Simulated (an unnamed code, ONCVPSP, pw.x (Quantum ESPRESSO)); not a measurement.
# From atom to crystal: ONCV potential for W (Z = 74)

| Property | Result |
| --- | --- |
| Element | W |
| Generator | ONCVPSP 4.0.1.1 (patched build) |
| Type | optimised norm-conserving Vanderbilt (ONCV) |
| Functional | LDA (Perdew-Wang 92) |
| Relativity | scalar-relativistic |
| Frozen core | [Kr] 4d10 4f14 |
| Valence charge | 14 |
| Reference configuration | 5s2 5p6 5d4 6s2 |
| Partial waves | 5s+6s: rc 1.95 bohr, ncon 4, nbas 7, qcut 7.1 1/bohr, 2 projectors; 5p: rc 1.55 bohr, ncon 3, nbas 7, qcut 9.7 1/bohr, 3 projectors, debl 0.3 Ha; 5d: rc 2.15 bohr, ncon 5, nbas 10, qcut 8 1/bohr, 2 projectors, debl 0.5 Ha |
| Local potential | polynomial inside 1.40 bohr (lpopt 3, dvloc0 0 Ha) |
| Core correction | Teter function fitted to the true core (icmod 2), fcfact 0.6 |

In the p channel the program set the typed energies aside and used -1.594, 0.250, 0.550 Ha.

Atomic tests: cutoffs needed: 30 Ha and 35 Ha (the cutoffs (Ha) at which the residual kinetic energy of the hardest occupied pseudo-wave falls to 1 and 0.1 mHa per electron); ghost test: no bound ghost flagged; no localised positive-energy state flagged; largest excitation error: -19 meV (all-electron minus pseudo) for 5s2 5p6 5d3 6s0, out of 4 test configurations.

Crystal test: bcc W in pw.x 7.5, no spin, 15³ k-points, Fermi–Dirac smearing 0.01 Ry, cutoffs 85/340 Ry. The reference is all-electron LAPW (unnamed code) with the same functional, mesh and smearing; V0 and B0 come from Birch–Murnaghan fits to the pressures at five volumes. Errors are pseudo minus all-electron; Δ is the rms difference of the E(V) curves that follow from these fits, minima aligned, over ±6 % about the mean V0. Mesh and smearing are coarse, so the numbers serve the comparison and aren't converged zero-temperature values; the lattice is a test structure that the element need not adopt.

| V (Å³/atom) | P all-electron (GPa) | P pseudo (GPa) |
| --- | --- | --- |
| 14.659 | 18.54 | 12.78 |
| 15.044 | 8.50 | 3.30 |
| 15.430 | -0.34 | -5.04 |
| 15.816 | -8.12 | -12.38 |
| 16.201 | -14.96 | -18.84 |

All-electron: a0 = 3.136 Å (V0 = 15.41 Å³/atom), B0 = 332.7 GPa.

Pseudopotential: mean pressure error (GPa): -4.76; a0 (Å): 3.120; a0 error (%): -0.48; B0 error (%): +0.2; Δ (meV/atom): 16.3.

Task: At the middle volume, how do free energy and pressure move when the wave cutoff is lowered (ecutrho kept at four times it)?

Result:

```tsv
cutoff (Ry)	shift of F (meV/atom)	shift of P (GPa)
38	+3289.7	-92.71
51	+630.0	-32.54
68	+31.9	-3.09
```

The run at the middle volume (120 k-points, 7 iterations) took about 13 s on one core of a shared host (Intel(R) Xeon(R) 6975P-C, 192 threads, 378 GiB, load 12).
